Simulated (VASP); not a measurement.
# Input and output of a VASP r²SCAN single-point calculation on BaO (strained rocksalt)

INCAR

```
IBRION = -1
ALGO = Normal
LREAL = .FALSE.
NELM = 120
LWAVE = .FALSE.
NSW = 0
NBANDS = 15
LASPH = .TRUE.
ISMEAR = 0
EDIFF = 1E-7
SIGMA = 0.01
METAGGA = R2SCAN
ENCUT = 520
PREC = Accurate
LCHARG = .TRUE.
ISIF = 2
LELF = .TRUE.
```

KPOINTS

```
KPOINTS created by Atomic Simulation Environment
0
Gamma
8 8 8
0 0 0
```

KPOINTS_OPT

```
special points
8
Reciprocal
0.0000000000 0.0000000000 0.0000000000 1
0.5000000000 0.0000000000 0.5000000000 1
0.6250000000 0.2500000000 0.6250000000 1
0.3750000000 0.3750000000 0.7500000000 1
0.5000000000 0.5000000000 0.5000000000 1
0.5000000000 0.2500000000 0.7500000000 1
0.0000000000 0.4973960000 -0.4973960000 1
0.0000000000 0.5000000000 0.5000000000 1
```

POSCAR

```
Ba O
 1.0000000000000000
    -0.0694658437000000    2.7579156915000000    2.7579156915000000
     2.7579156915000000   -0.0694658437000000    2.7579156915000000
     2.7579156915000000    2.7579156915000000   -0.0694658437000000
 Ba  O
   1   1
Cartesian
  0.0000000000000000  0.0000000000000000  0.0000000000000000
  2.7231827696500002  2.7231827696500002  2.7231827696500002
```

VASP ran with the recommended PBE PAW datasets (16 valence electrons in the cell).

Command

```
mpirun -np 1 vasp_std
```

From OUTCAR

```
k-points           NKPTS =     65   k-points in BZ     NKDIM =     65   number of bands    NBANDS=     15

   NELECT =      16.0000    total number of electrons

   dimension x,y,z NGX =    30 NGY =   30 NGZ =   30
   dimension x,y,z NGXF=    60 NGYF=   60 NGZF=   60

  energy-cutoff  :      520.00
  volume of cell :       43.54
      direct lattice vectors                 reciprocal lattice vectors
    -0.069465844  2.757915692  2.757915692    -0.174586531  0.179097607  0.179097607
     2.757915692 -0.069465844  2.757915692     0.179097607 -0.174586531  0.179097607
     2.757915692  2.757915692 -0.069465844     0.179097607  0.179097607 -0.174586531

 k-points in reciprocal lattice and weights: KPOINTS created by Atomic Simulation Env
   0.00000000  0.00000000  0.00000000       0.002
   0.12500000  0.00000000 -0.00000000       0.012
   0.25000000  0.00000000 -0.00000000       0.012
   0.37500000  0.00000000  0.00000000       0.012
   0.50000000  0.00000000 -0.00000000       0.006
   0.12500000  0.12500000 -0.00000000       0.012
   0.25000000  0.12500000 -0.00000000       0.023
   0.37500000  0.12500000 -0.00000000       0.023
   ...

 E-fermi :   1.6009

 k-point     1 :       0.0000    0.0000    0.0000
  band No.  band energies     occupation
      1     -25.2040      2.00000
      2     -14.4252      2.00000
      3      -9.3431      2.00000
      4      -9.3431      2.00000
      5      -9.3023      2.00000
      6       1.1700      2.00000
      7       1.1700      2.00000
      8       1.2037      2.00000
      9       5.4901      0.00000
     10       6.4553      0.00000
     11       6.4553      0.00000
     12       6.9358      0.00000
     13       9.0119      0.00000
     14       9.0119      0.00000
     15      11.8499      0.00000

 k-point     2 :       0.1250    0.0000   -0.0000
  band No.  band energies     occupation
      1     -25.1709      2.00000
      2     -14.5181      2.00000
      3      -9.3742      2.00000
      4      -9.3541      2.00000
      5      -9.3264      2.00000
      6       0.8663      2.00000
      7       0.9772      2.00000
      8       1.0280      2.00000
      9       6.0653      0.00000
     10       6.4303      0.00000
     11       6.7245      0.00000
     12       7.1811      0.00000
     13       9.3918      0.00000
     14       9.3991      0.00000
     15      12.7664      0.00000

 k-point     3 :       0.2500    0.0000   -0.0000
  band No.  band energies     occupation
      1     -25.0893      2.00000
      2     -14.7434      2.00000
      3      -9.4665      2.00000
      4      -9.3801      2.00000
      5      -9.3606      2.00000
      6       0.2761      2.00000
      7       0.5616      2.00000
      8       0.6561      2.00000
      9       6.3039      0.00000
     10       7.4510      0.00000
     11       7.6531      0.00000
     12       7.9550      0.00000
     13      10.3619      0.00000
     14      10.3627      0.00000
     15      14.7627      0.00000

 k-point     4 :       0.3750    0.0000    0.0000
  band No.  band energies     occupation
      1     -25.0051      2.00000
      2     -14.9701      2.00000
      3      -9.5555      2.00000
      4      -9.4051      2.00000
      5      -9.3893      2.00000
      6      -0.2032      2.00000
      7       0.1980      2.00000
      8       0.3302      2.00000
      9       6.5519      0.00000
     10       8.3299      0.00000
     11       8.8485      0.00000
     12       9.2819      0.00000
     13      11.5603      0.00000
     14      11.6127      0.00000
     15      15.7093      0.00000

 k-point     5 :       0.5000    0.0000   -0.0000
  band No.  band energies     occupation
      1     -24.9694      2.00000
      2     -15.0644      2.00000
      3      -9.5904      2.00000
      4      -9.4153      2.00000
      5      -9.4008      2.00000
      6      -0.3819      2.00000
      7       0.0591      2.00000
      8       0.2056      2.00000
      9       6.7269      0.00000
     10       8.7570      0.00000
     11       9.2903      0.00000
     12      10.0099      0.00000
     13      12.3914      0.00000
     14      12.4818      0.00000
     15      15.3587      0.00000

 k-point     6 :       0.1250    0.1250   -0.0000
  band No.  band energies     occupation
      1     -25.1586      2.00000
      2     -14.5317      2.00000
      3      -9.4302      2.00000
      4      -9.3955      2.00000
      5      -9.3089      2.00000
      6       0.5453      2.00000
      7       1.1455      2.00000
      8       1.1678      2.00000
      9       5.9136      0.00000
     10       6.1910      0.00000
     11       7.0924      0.00000
     12       7.3977      0.00000
     13       9.2253      0.00000
     14       9.7711      0.00000
     15      13.0967      0.00000

 k-point     7 :       0.2500    0.1250   -0.0000
  band No.  band energies     occupation
      1     -25.0927      2.00000
      2     -14.6776      2.00000
      3      -9.5262      2.00000
      4      -9.4632      2.00000
      5      -9.3814      2.00000
      6       0.1919      2.00000
      7       0.8940      2.00000
      8       1.0035      2.00000
      9       5.6604      0.00000
     10       7.0428      0.00000
     11       7.8173      0.00000
     12       8.1979      0.00000
     13       9.8194      0.00000
     14      10.5504      0.00000
     15      14.7442      0.00000

 k-point     8 :       0.3750    0.1250   -0.0000
  band No.  band energies     occupation
      1     -25.0098      2.00000
      2     -14.8732      2.00000
      3      -9.6289      2.00000
      4      -9.5080      2.00000
      5      -9.4796      2.00000
      6       0.0120      2.00000
      7       0.4421      2.00000
      8       0.6580      2.00000
      9       5.9477      0.00000
     10       7.8908      0.00000
     11       8.9037      0.00000
     12       9.2229      0.00000
     13      11.0662      0.00000
     14      11.4510      0.00000
     15      15.9587      0.00000

 k-point     9 :       0.5000    0.1250   -0.0000
  band No.  band energies     occupation
      1     -24.9590      2.00000
      2     -15.0002      2.00000
      3      -9.7302      2.00000
      4      -9.5341      2.00000
      5      -9.4704      2.00000
      6      -0.1013      2.00000
      7       0.2538      2.00000
      8       0.3697      2.00000
      9       6.5411      0.00000
     10       8.1094      0.00000
     11       9.3711      0.00000
     12      10.1656      0.00000
     13      12.2315      0.00000
     14      12.4968      0.00000
     15      15.0949      0.00000

 k-point    10 :      -0.3750    0.1250   -0.0000
  band No.  band energies     occupation
      1     -24.9723      2.00000
      2     -14.9812      2.00000
      3      -9.7627      2.00000
      4      -9.4853      2.00000
      5      -9.4164      2.00000
      6      -0.1661      2.00000
      7       0.2250      2.00000
      8       0.5301      2.00000
      9       6.6976      0.00000
     10       8.0286      0.00000
     11       8.9019      0.00000
     12       9.8374      0.00000
     13      11.9343      0.00000
     14      12.5651      0.00000
     15      14.8273      0.00000

 k-point    11 :      -0.2500    0.1250    0.0000
  band No.  band energies     occupation
      1     -25.0412      2.00000
      2     -14.8310      2.00000
      3      -9.6782      2.00000
      4      -9.4073      2.00000
      5      -9.3550      2.00000
      6       0.0193      2.00000
      7       0.3478      2.00000
      8       0.8968      2.00000
      9       6.3291      0.00000
     10       7.6327      0.00000
     11       7.9410      0.00000
     12       8.7594      0.00000
     13      11.0678      0.00000
     14      11.0834      0.00000
     15      15.6914      0.00000

 k-point    12 :      -0.1250    0.1250    0.0000
  band No.  band energies     occupation
      1     -25.1232      2.00000
      2     -14.6407      2.00000
      3      -9.5113      2.00000
      4      -9.3548      2.00000
      5      -9.3192      2.00000
      6       0.4230      2.00000
      7       0.6617      2.00000
      8       1.1136      2.00000
      9       6.1812      0.00000
     10       6.7172      0.00000
     11       7.1864      0.00000
     12       7.8216      0.00000
     13       9.8184      0.00000
     14      10.1390      0.00000
     15      13.9703      0.00000

 k-point    13 :       0.2500    0.2500   -0.0000
  band No.  band energies     occupation
      1     -25.0494      2.00000
      2     -14.6765      2.00000
      3      -9.6394      2.00000
      4      -9.6342      2.00000
      5      -9.5450      2.00000
      6       0.2082      2.00000
      7       1.1694      2.00000
      8       1.1864      2.00000
      9       4.8826      0.00000
     10       7.1968      0.00000
     11       8.7047      0.00000
     12       8.9152      0.00000
     13       9.8065      0.00000
     14      10.8487      0.00000
     15      15.8734      0.00000

 ...

  Total       -0.0326261     -0.0326261     -0.0326261      0.2245093      0.2245093      0.2245093
  in kB       -1.2006067     -1.2006067     -1.2006067      8.2616974      8.2616974      8.2616974
  external PRESSURE =      -1.2006067 kB  Pullay stress =       0.0000000 kB

 POSITION                                       TOTAL-FORCE (eV/Angst)
 -----------------------------------------------------------------------------------
      0.00000      0.00000      0.00000        -0.000000      0.000000     -0.000000
      2.72318      2.72318      2.72318         0.000000     -0.000000      0.000000
 -----------------------------------------------------------------------------------
    total drift:                                0.000000      0.000000      0.000000

  FREE ENERGIE OF THE ION-ELECTRON SYSTEM (eV)
  ---------------------------------------------------
  free  energy   TOTEN  =       -37.8192592634 eV

  energy  without entropy=      -37.8192592634  energy(sigma->0) =      -37.81925926
```

| Property | Result |
| --- | --- |
| gap between bands v and c | 2.39 eV |
| least direct gap | 2.39 eV |
| pressure | -0.1 GPa |

Band v is the last that the valence electrons fill when counted band by band, and c is the next.

The run took about 2.4 min on one core of a shared host (Intel Xeon Platinum 8488C) and held 0.21 GiB at most.
